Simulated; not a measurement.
Level of theory: DFT PBE, scalar-relativistic, plane waves, PAW. All cells share a 420 eV cutoff and Γ-centred k meshes spaced at most about 0.3 Å⁻¹ (about 0.25 or finer for metals, 2π included). No spin polarisation.

All energies are static (0 K, no zero-point motion).

Two forms of NaSr were relaxed alike.

A. Space group Fd-3m (No. 227), cubic, a = 9.157 Å. Na is surrounded by 4 Na at 3.96 Å, 4 Sr at 3.96 Å and 6 Sr at 4.58 Å; Sr is surrounded by 4 Na at 3.96 Å, 4 Sr at 3.96 Å and 6 Na at 4.58 Å.

B. Space group R-3m (No. 166), trigonal, a = 4.154 Å, c = 19.513 Å. Na is surrounded by 6 Sr at 4.04 Å and 6 Na at 4.15 Å; Sr is surrounded by 6 Na at 4.04 Å and 6 Sr at 4.15 Å.

**Question.** Which is lower in energy, and by how much?

**Answer.** B is lower, by 36 meV/atom. A has the NaTl (B32) type, space group Fd-3m (No. 227), 48.0 Å³/atom and no gap on its mesh; B has the CuPt (L1_1) type, space group R-3m (No. 166), 48.6 Å³/atom and no gap. Counting all near atoms (those within 1.25 times the shortest distance at each site; a plus sign parts nearer from farther groups), A has Na 8+6, Sr 8+6 and B has Na 12, Sr 12. Even the lower one lies +0.07 eV/atom against the reference forms of the elements (uncorrected), so neither is stable at this level. Both come from invented guesses. Shaken at random and relaxed again, B came back.

Cells without such a test can be saddle points.
